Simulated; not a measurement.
**Sb started midway between two neighbours in zincblende GaSb, 65 atoms, charge −1**

Theory: DFT, PBEsol, PAW, plane waves.

Command:

```sh
dft run in.yaml --threads 8 --pin off --max-ram 118750MiB --runs-dir r --events-out ev --progress --plain --backend cuda --devices 0, --max-vram 170GiB
```

The input less its lattice and atoms (starting moments on atoms near the defect: 2 μB in all):

```yaml
crystal:
  symmetry: { detect: false }
kpoints:
  mp_grid: { grid: [1, 1, 1], shift: [0.25, 0.25, 0.25] }
hamiltonian:
  xc: pbesol
total_charge: -1
magnetization:
  spin_polarized: true
scf:
  occupations: { method: fermi_dirac, width: 0.01 }
relax:
  f_tol: 0.03
  max_steps: 80
  escape_saddle: false
  adjacent_minimum: "off"
output:
  forces: true
  eigenvalues: true
  populations: true
  charged_corrections: { epsilon: 15.7 }
```

Start:

```
Ga Sb
1.0
    12.22679    0.00000    0.00000
     0.00000   12.22679    0.00000
     0.00000    0.00000   12.22679
Ga Sb
32 33
Cartesian
  12.1928 12.2022 12.2189
  0.0125 12.2014 6.1579
  0.0167 6.1301 0.0423
  0.0209 6.1049 6.0917
  6.1175 0.0530 12.2205
  6.0791 12.2167 6.0992
  6.0698 6.1012 12.2187
  5.4696 5.4546 5.4844
  3.0368 3.0631 0.0019
  3.0539 3.0419 6.1191
  3.1006 9.1579 0.0045
  3.0750 9.1559 6.1285
  9.1762 3.0701 12.1945
  9.1859 3.0881 6.1084
  9.1633 9.1760 12.2229
  9.1960 9.1390 6.0863
  3.0816 12.2077 3.0424
  3.0321 0.0521 9.1810
  3.0349 6.1197 3.0473
  3.0517 6.0888 9.1635
  9.1427 0.0078 3.0766
  9.1784 12.2211 9.1827
  9.1739 6.1119 3.1010
  9.1467 6.0991 9.1674
  12.2144 3.0573 3.0444
  12.1765 3.0555 9.1297
  0.0123 9.1521 3.0435
  12.2181 9.1775 9.1526
  6.1200 3.0560 3.0068
  6.1307 3.0692 9.1833
  6.1169 9.1906 3.0395
  6.1302 9.1685 9.1825
  1.5594 1.5051 1.5417
  1.5128 1.5189 7.6537
  1.5246 7.6207 1.5406
  1.5076 7.6342 7.6491
  7.6330 1.5137 1.5331
  7.6569 1.5193 7.6275
  7.6160 7.6470 1.5202
  8.2748 8.2542 8.2978
  4.5968 4.5706 1.4901
  4.6030 4.5857 7.6218
  4.6200 10.7375 1.5312
  4.6137 10.7274 7.6217
  10.6749 4.5593 1.5468
  10.7031 4.6054 7.6592
  10.6792 10.6838 1.5252
  10.6663 10.7299 7.6508
  4.5680 1.5532 4.5915
  4.5720 1.5210 10.7119
  4.6114 7.6461 4.5609
  4.6034 7.6595 10.6729
  10.6971 1.5300 4.5921
  10.6986 1.5220 10.7107
  10.7087 7.6231 4.5813
  10.7142 7.6172 10.6798
  1.5154 4.6254 4.5934
  1.5315 4.5780 10.7008
  1.5163 10.6865 4.5978
  1.5543 10.6895 10.6925
  7.6642 4.6117 4.5872
  7.6213 4.5657 10.6825
  7.6609 10.7191 4.6054
  7.6252 10.7227 10.7102
  6.8890 6.8760 6.9141
```

Steps:

```json
{"step": "start", "energy less the first (eV)": "0.000", "largest force component (eV/Å)": "3.306"}
{"step": "1", "energy less the first (eV)": "-1.568", "largest force component (eV/Å)": "1.219"}
{"step": "2", "energy less the first (eV)": "-2.059", "largest force component (eV/Å)": "0.771"}
{"step": "3", "energy less the first (eV)": "-2.268", "largest force component (eV/Å)": "0.701"}
{"step": "4", "energy less the first (eV)": "-2.462", "largest force component (eV/Å)": "0.383"}
{"step": "5", "energy less the first (eV)": "-2.628", "largest force component (eV/Å)": "0.337"}
{"step": "6", "energy less the first (eV)": "-2.755", "largest force component (eV/Å)": "0.347"}
{"step": "7", "energy less the first (eV)": "-2.908", "largest force component (eV/Å)": "0.882"}
{"step": "8", "energy less the first (eV)": "-3.091", "largest force component (eV/Å)": "0.626"}
{"step": "9", "energy less the first (eV)": "-3.239", "largest force component (eV/Å)": "0.482"}
{"step": "10", "energy less the first (eV)": "-3.391", "largest force component (eV/Å)": "0.308"}
{"step": "11", "energy less the first (eV)": "-3.455", "largest force component (eV/Å)": "0.298"}
{"step": "12", "energy less the first (eV)": "-3.499", "largest force component (eV/Å)": "0.142"}
{"step": "13", "energy less the first (eV)": "-3.554", "largest force component (eV/Å)": "0.323"}
{"step": "14", "energy less the first (eV)": "-3.631", "largest force component (eV/Å)": "0.269"}
{"step": "15", "energy less the first (eV)": "-3.698", "largest force component (eV/Å)": "0.088"}
{"step": "16", "energy less the first (eV)": "-3.715", "largest force component (eV/Å)": "0.027"}
{"step": "17", "energy less the first (eV)": "-3.715", "largest force component (eV/Å)": "0.056"}
{"step": "18", "energy less the first (eV)": "-3.717", "largest force component (eV/Å)": "0.011"}
```

A structure on the way, about -2.06 eV from the start:

```
Ga Sb
1.0
    12.22679    0.00000    0.00000
     0.00000   12.22679    0.00000
     0.00000    0.00000   12.22679
Ga Sb
32 33
Direct
  0.99958 0.00048 0.99950
  0.00628 0.00627 0.49381
  0.00506 0.49490 0.00522
  0.99844 0.50023 0.50006
  0.49486 0.00457 0.00524
  0.50054 0.99967 0.49988
  0.50007 0.49985 0.99913
  0.43500 0.43477 0.43468
  0.25016 0.24968 0.00045
  0.24376 0.24401 0.49945
  0.24998 0.75076 0.99930
  0.24802 0.74869 0.49956
  0.75124 0.24976 0.99993
  0.74911 0.24795 0.49980
  0.75079 0.75008 0.99735
  0.75786 0.75784 0.49627
  0.24966 0.00098 0.24975
  0.25046 0.99948 0.75147
  0.24290 0.49989 0.24358
  0.24738 0.50021 0.74956
  0.75135 0.99927 0.25015
  0.75046 0.99760 0.75024
  0.74887 0.50007 0.24749
  0.75626 0.49513 0.75773
  0.00121 0.24967 0.24955
  0.99996 0.25046 0.75045
  0.99933 0.75130 0.25017
  0.99828 0.75041 0.74970
  0.49970 0.24337 0.24279
  0.49976 0.24779 0.74896
  0.50017 0.74967 0.24714
  0.49497 0.75856 0.75735
  0.12505 0.12517 0.12440
  0.12466 0.12403 0.62949
  0.12336 0.62985 0.12366
  0.12356 0.62532 0.62497
  0.62953 0.12312 0.12352
  0.62591 0.12366 0.62621
  0.62589 0.62592 0.12297
  0.69125 0.69173 0.69268
  0.37498 0.37585 0.12514
  0.36519 0.36595 0.62891
  0.37379 0.87564 0.12684
  0.37366 0.87546 0.62375
  0.87604 0.37454 0.12690
  0.87413 0.37406 0.62478
  0.87518 0.87502 0.12424
  0.88695 0.88646 0.62089
  0.37575 0.12496 0.37528
  0.37503 0.12675 0.87587
  0.36535 0.62868 0.36448
  0.37442 0.62451 0.87489
  0.87583 0.12733 0.37396
  0.87483 0.12540 0.87390
  0.87434 0.62485 0.37387
  0.88557 0.62141 0.88466
  0.12469 0.37561 0.37586
  0.12682 0.37432 0.87619
  0.12737 0.87565 0.37411
  0.12417 0.87519 0.87507
  0.62844 0.36504 0.36463
  0.62455 0.37321 0.87525
  0.62461 0.87471 0.37380
  0.62166 0.88515 0.88502
  0.55737 0.55360 0.56881
```

End:

```xyz
65
Lattice="12.2268 0.0000 0.0000 0.0000 12.2268 0.0000 0.0000 0.0000 12.2268" Properties=species:S:1:pos:R:3 pbc="T T T"
Ga    0.0018    0.0464    0.0016
Ga    0.0673   12.1878    6.1577
Ga    0.0308    6.1235    0.0309
Ga   12.2236    6.1238    6.1208
Ga    6.1569   12.1879    0.0672
Ga    6.1338   12.2056    6.1335
Ga    6.1209    6.1237   12.2233
Ga    4.9572    4.8498    4.9572
Ga    3.0934    3.1107    0.0530
Ga    3.0490    3.0888    6.1100
Ga    3.0433    9.2482    0.0027
Ga    3.0971    9.1877    6.0809
Ga    9.1935    3.1109   12.2124
Ga    9.3224    2.9865    6.0886
Ga    9.1824    9.2288   12.2033
Ga    9.1970    9.2267    6.0335
Ga    3.0610    0.0596    3.0611
Ga    3.0400    0.0710    9.1881
Ga    3.0970    6.3676    3.0968
Ga    2.9069    6.2798    9.2702
Ga    9.1878    0.0715    3.0398
Ga    9.1439    0.0658    9.1440
Ga    9.2704    6.2803    2.9071
Ga    9.1866    6.2681    9.1859
Ga    0.0528    3.1112    3.0936
Ga   12.2127    3.1108    9.1937
Ga    0.0033    9.2480    3.0429
Ga   12.2030    9.2284    9.1823
Ga    6.1098    3.0891    3.0491
Ga    6.0888    2.9872    9.3221
Ga    6.0810    9.1876    3.0969
Ga    6.0343    9.2261    9.1966
Sb    1.5352    1.5866    1.5358
Sb    1.5148    1.5932    7.6806
Sb    1.5159    7.7426    1.5153
Sb    1.4896    7.7409    7.6166
Sb    7.6803    1.5932    1.5143
Sb    7.6203    1.6021    7.6205
Sb    7.6166    7.7407    1.4894
Sb    7.6378    7.7941    7.6367
Sb    4.5797    4.7009    1.5818
Sb    4.3700    4.5305    7.9745
Sb    4.5865   10.7239    1.5769
Sb    4.5515   10.7620    7.6642
Sb   10.7484    4.6152    1.5365
Sb   10.6876    4.6476    7.6697
Sb   10.6959   10.7583    1.5251
Sb   10.6759   10.7385    7.6564
Sb    4.6281    1.5367    4.6281
Sb    4.5829    1.4741   10.8338
Sb    4.7648    7.6475    4.7646
Sb    4.5812    7.6940   10.7579
Sb   10.8345    1.4736    4.5830
Sb   10.7013    1.5652   10.7014
Sb   10.7582    7.6944    4.5812
Sb   10.7565    7.6858   10.7569
Sb    1.5821    4.7009    4.5797
Sb    1.5367    4.6151   10.7487
Sb    1.5766   10.7241    4.5868
Sb    1.5247   10.7578   10.6957
Sb    7.9752    4.5302    4.3697
Sb    7.6703    4.6480   10.6872
Sb    7.6643   10.7621    4.5508
Sb    7.6565   10.7385   10.6759
Sb    7.0449    5.0895    7.0439
```

The calculation finished and met its thresholds.

Time: 28 s of wall time on one NVIDIA GB200 with 8 processor threads, on a host shared with other runs; peak host memory 2.4 GiB.

(1) How much energy did the relaxation gain, and which atom moved most?

The moment started at 2 μB and ended at 0.0 μB; no other spin state is shown. The program warned that the state may not be the lowest. The one k point has no symmetry partners, which can distort the end along one axis.

Results:

(1) 3.72 eV in 18 steps, from a start with small random displacements (neighbours that lie too close to an added atom are first pushed off); atom 65 (Sb) moved 1.80 Å, the median atom 0.09 Å (drift of the whole cell removed).
